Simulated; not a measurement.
**Si started at a second open point in β-Si3N4, 43 atoms, charge +1**

All numbers below come from DFT, PBEsol, PAW, plane waves.

Command:

```sh
dft run in.yaml --threads 7 --pin off --max-ram 26600MiB --runs-dir r --events-out ev --progress --plain
```

The input less its lattice and atoms (starting moments on atoms near the defect: 1 μB in all):

```yaml
crystal:
  symmetry: { detect: false }
kpoints:
  mp_grid: { grid: [1, 1, 1], shift: [0.25, 0.25, 0.25] }
hamiltonian:
  xc: pbesol
total_charge: 1
magnetization:
  spin_polarized: true
scf:
  occupations: { method: fermi_dirac, width: 0.01 }
relax:
  f_tol: 0.03
  max_steps: 80
  escape_saddle: false
  adjacent_minimum: "off"
output:
  forces: true
  eigenvalues: true
  populations: true
  charged_corrections: { epsilon: 8 }
```

Start:

```
Si N
1.0
     7.62472    0.00000    0.00000
    -3.81236    6.60320    0.00000
     0.00000    0.00000    8.73130
Si N
19 24
Direct
  0.17407 0.76743 0.08226
  0.16965 0.76924 0.41362
  0.17502 0.76882 0.75121
  0.23204 0.40743 0.08387
  0.22976 0.40491 0.41409
  0.22633 0.40455 0.75354
  0.59548 0.82458 0.08381
  0.59133 0.83062 0.41088
  0.59462 0.82434 0.74870
  0.82351 0.23301 0.24789
  0.82500 0.23479 0.58566
  0.82209 0.23212 0.91589
  0.76792 0.59676 0.25180
  0.76510 0.59287 0.58401
  0.76956 0.59341 0.91501
  0.40302 0.17154 0.25110
  0.40653 0.17315 0.58289
  0.40314 0.17244 0.91724
  0.88303 0.48787 0.41855
  0.33295 0.66760 0.07749
  0.33493 0.66455 0.41949
  0.33679 0.67267 0.75283
  0.67345 0.33812 0.24874
  0.66298 0.33101 0.58591
  0.67032 0.33587 0.91056
  0.32697 0.02806 0.08604
  0.33177 0.02807 0.41841
  0.32612 0.03049 0.75242
  0.97155 0.30255 0.08011
  0.97454 0.30308 0.41600
  0.97365 0.30432 0.74812
  0.70014 0.67131 0.08563
  0.69200 0.66475 0.41415
  0.69904 0.66410 0.75121
  0.66901 0.96640 0.24641
  0.66903 0.96779 0.58198
  0.67511 0.97548 0.91761
  0.02950 0.69518 0.25605
  0.02913 0.70445 0.58388
  0.02936 0.70138 0.91350
  0.30129 0.33042 0.25017
  0.30129 0.33179 0.58762
  0.30250 0.32714 0.91663
```

Steps:

| step | energy less the first (eV) | largest force component (eV/Å) |
| --- | --- | --- |
| start | 0.000 | 4.549 |
| 1 | -2.702 | 3.266 |
| 2 | -4.242 | 2.057 |
| 3 | -4.975 | 1.655 |
| 4 | -5.010 | 2.284 |
| 5 | -5.257 | 0.202 |
| 6 | -5.265 | 0.177 |
| 7 | -5.270 | 0.079 |
| 8 | -5.271 | 0.015 |

A structure on the way, about -4.24 eV from the start:

```xyz
43
Lattice="7.6247 0.0000 0.0000 -3.8124 6.6032 0.0000 0.0000 0.0000 8.7313" Properties=species:S:1:pos:R:3 pbc="T T T"
Si   -1.6065    5.1429    0.6910
Si   -1.6168    5.2010    3.6502
Si   -1.6218    5.1568    6.5932
Si    0.2489    2.6725    0.7159
Si    0.2573    2.6688    3.6409
Si    0.2421    2.6690    6.5520
Si    1.3274    5.3868    0.6860
Si    1.2093    5.4365    3.6334
Si    1.3103    5.3851    6.5690
Si    5.4513    1.3380    2.0237
Si    5.4568    1.3432    5.2259
Si    5.4184    1.4841    8.0037
Si    3.5054    4.0132    2.2353
Si    3.5188    4.0354    5.0317
Si    3.5882    3.9312    7.9961
Si    2.4933    1.1846    2.1681
Si    2.4966    1.1903    5.1224
Si    2.4832    1.2081    8.0076
Si    5.0449    3.1725    3.6319
N    -0.0539    4.3688    0.7276
N    -0.1103    4.3605    3.6482
N    -0.0684    4.3658    6.5453
N     3.9354    2.2152    2.1441
N     3.9277    2.2205    5.1300
N     3.8663    2.2291    8.0210
N     2.4696    0.2558    0.7137
N     2.5186    0.2910    3.6425
N     2.4986    0.2606    6.5830
N     6.3286    1.8873    0.6907
N     6.2828    1.7550    3.6107
N     6.3165    1.8925    6.5757
N     2.7366    4.3858    0.7198
N     2.5632    4.4547    3.6288
N     2.7247    4.3889    6.5504
N     1.2978    6.3153    2.1419
N     1.3112    6.3191    5.1194
N     1.3676    6.3666    7.9931
N    -2.4968    4.8071    2.1368
N    -2.5481    4.9108    5.1723
N    -2.4814    4.6868    8.0150
N     1.0688    2.1860    2.1822
N     1.0614    2.1803    5.0905
N     1.0812    2.2218    8.0026
```

End:

```xyz
43
Lattice="7.6247 0.0000 0.0000 -3.8124 6.6032 0.0000 0.0000 0.0000 8.7313" Properties=species:S:1:pos:R:3 pbc="T T T"
Si   -1.6407    5.2087    0.6996
Si   -1.7822    5.0358    3.6382
Si   -1.6424    5.2110    6.5735
Si    0.2761    2.6699    0.7198
Si    0.2769    2.6484    3.6377
Si    0.2736    2.6714    6.5553
Si    1.2802    5.3661    0.6867
Si    1.1360    5.4046    3.6374
Si    1.2804    5.3666    6.5877
Si    5.5359    1.2940    2.0464
Si    5.5364    1.2950    5.2280
Si    5.4611    1.4712    8.0048
Si    3.5222    4.1541    2.2021
Si    3.5232    4.1496    5.0733
Si    3.6010    3.9679    8.0029
Si    2.5186    1.1560    2.1973
Si    2.5174    1.1571    5.0766
Si    2.5451    1.2473    8.0030
Si    4.8647    2.9378    3.6353
N    -0.1113    4.3560    0.7276
N    -0.1782    4.3114    3.6372
N    -0.1128    4.3580    6.5449
N     3.9957    2.2312    2.2166
N     3.9938    2.2351    5.0567
N     3.9351    2.2744    8.0036
N     2.5724    0.2995    0.7008
N     2.5594    0.2068    3.6374
N     2.5741    0.3006    6.5733
N     6.3839    1.8248    0.6941
N     6.3073    1.7226    3.6375
N     6.3813    1.8253    6.5829
N     2.6912    4.3627    0.7046
N     2.5627    4.4436    3.6382
N     2.6899    4.3606    6.5704
N     1.3000    6.2803    2.1493
N     1.3006    6.2814    5.1251
N     1.3497    6.3587    8.0031
N    -2.6354    5.0608    2.0727
N    -2.6389    5.0649    5.2016
N    -2.5083    4.7963    8.0022
N     1.0971    2.1737    2.1873
N     1.0956    2.1744    5.0883
N     1.1165    2.2298    8.0023
```

Self-consistency was reached.

Time: 51 s of wall time on 7 threads of a Neoverse-V2 processor, on a host shared with other runs; peak host memory 1.1 GiB.

**Question.** How much energy did the relaxation gain, and which atom moved most?

**Answer.** 5.27 eV in 8 steps, from a start with small random displacements (neighbours that lie too close to an added atom are first pushed off); atom 38 (N) moved 0.54 Å, the median atom 0.15 Å (drift of the whole cell removed).

The moment started at 1 μB and ended at 1.0 μB; no other spin state is shown. The one k point has no symmetry partners, which can distort the end along one axis.
